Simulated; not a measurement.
Equation of state of scandium, bcc

Theory: DFT, revPBE, plane waves (420 eV) with PAW, scalar-relativistic. (PAW data from PBE, frozen cores regenerated.)

The cell is scaled uniformly from the relaxed one, with fractional coordinates and shape fixed. Energies are extrapolated to zero smearing, pressures are those at the given smearing. Magnetic state: spin not included.

```tsv
V (Å³/atom)	E − E₀ (meV/atom)	P (GPa)
22.592	65.6	7.86
23.619	26.5	4.78
24.646	5.6	2.18
25.673	0.1	-0.01
26.700	7.3	-1.85
27.727	25.4	-3.40
28.754	52.6	-4.71
```

Problem. Fit a third-order Birch-Murnaghan equation.

Solution. V₀ = 25.58 Å³/atom, B₀ = 51 GPa, B₀′ = 3.3.

Time and hardware: 7 timed runs behind this (revPBE equation of state) needed 0.66 to 0.92 s of wall time each (median 0.69 s), on 2 threads of Arm Neoverse V2. The hosts were shared, and the program was a development build.
